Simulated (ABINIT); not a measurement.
**TiAs in ABINIT: convergence with k mesh**

Input of the first run (k mesh 2 × 2 × 2); the others differ in this setting and in those tied to it:

The input run.abi:

```
# Pseudopotentials
pp_dirpath "./"
pseudos "Ti.upf, As.upf"

# Structure
acell 7.7009275739 7.7009275739 7.7009275739
rprim
     0.0000000000     0.7071067812     0.7071067812
     0.7071067812     0.0000000000     0.7071067812
     0.7071067812     0.7071067812     0.0000000000
ntypat 2
znucl 22 33
natom 2
typat 1 2
xred
     0.0000000000     0.0000000000     0.0000000000
     0.7500000000     0.7500000000     0.7500000000

# Plane-wave basis
ecut 42.0

# k points
kptopt 1
ngkpt 2 2 2
nshiftk 1
shiftk 0.0 0.0 0.0

# Exchange and correlation
ixc 11

# Bands and occupations
nband 18
occopt 7
tsmear 0.00183747

# SCF cycle
nstep 100
tolvrs 1.0e-10

# Output
iomode 3
prtwf 0
prtden 0
prteig 0
prtebands 0
```

Potentials or basis: PseudoDojo NC SR PBE v0.4.1 standard.

Run with:

```bash
$ abinit run.abi > log 2>&1
```

The cell was built by a generator and needn't be a form met in nature.

Hardware: 1 thread of AMD EPYC 9R45 96-Core Processor (Zen 5), on a shared host.

```tsv
k mesh	energy less the tightest run, at zero smearing (meV/atom)	pressure (GPa)	SCF cycles	CPU time (s)	peak memory (GiB)
2 × 2 × 2	147.20	0.58	14	5	0.09
4 × 4 × 4	13.69	0.15	13	15	0.09
5 × 5 × 5	5.03	-0.04	14	21	0.1
6 × 6 × 6	-0.49	0.01	13	29	0.1
7 × 7 × 7	4.49	0.05	12	36	0.11
8 × 8 × 8	1.12	0.04	13	55	0.12
10 × 10 × 10	-0.31	-0.01	13	89	0.14
12 × 12 × 12	0.00	-0.02	12	120	0.17
```

Against the tightest run, the energy stays within 1 meV/atom from 10 × 10 × 10 on; the pressure stays within 0.1 GPa from 5 × 5 × 5 on. Meshes of other sizes hit other points, so gaps and Fermi surfaces needn't settle smoothly. The tightest run that finished is the yardstick and may itself not be fully converged.
